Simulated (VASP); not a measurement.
# BeS2: single point with PBE

BeS2, a sheet with vacuum:

```
Be S
1.0
     2.92053    0.00000    0.00000
    -1.46027    2.52925    0.00000
     0.00000    0.00000   27.99505
Be S
1 2
Direct
  0.00000 0.00000 0.30403
  0.66667 0.33333 0.35643
  0.33333 0.66667 0.25163
```

The cell was built by a generator and needn't be a form met in nature.

The cell isn't the ideal one: species swapped into a sheet of the CoS2 type.

```
Program             : VASP 6.6.1
Task                : single point
Functional          : PBE
Potentials or basis : VASP PAW PBE potentials, release 64 (Be, S)
Cutoff              : 520 eV
k mesh              : 18 × 18 × 1
Occupations         : gaussian, width 0.1 eV
Spin                : no spin polarisation
```

```yaml
Largest_force: 0.196 eV/Å
Band_gap_on_the_k_mesh: none (metal or under the smearing width)
```

Forces in eV/Å, atoms in the order of the input:
```
Be   0.000  0.000  0.000
S    0.000  0.000  0.196
S    0.000  0.000 -0.196
```

Levels at points of the mesh, in eV from the Fermi level:
| k point | band 5 | band 6 | band 7 | band 8 | band 9 | band 10 |
| --- | --- | --- | --- | --- | --- | --- |
| (0.00, 0.00, 0.00) | 2.04 | 2.04 | 2.06 | 2.06 | 5.15 | 5.85 |
| (0.50, 0.00, 0.00) | -2.59 | -0.92 | -0.71 | 0.59 | 4.62 | 5.45 |

Run time: 2 min on 1 thread of Intel(R) Xeon(R) Platinum 8488C (Sapphire Rapids) (shared host), peak memory 0.37 GiB.
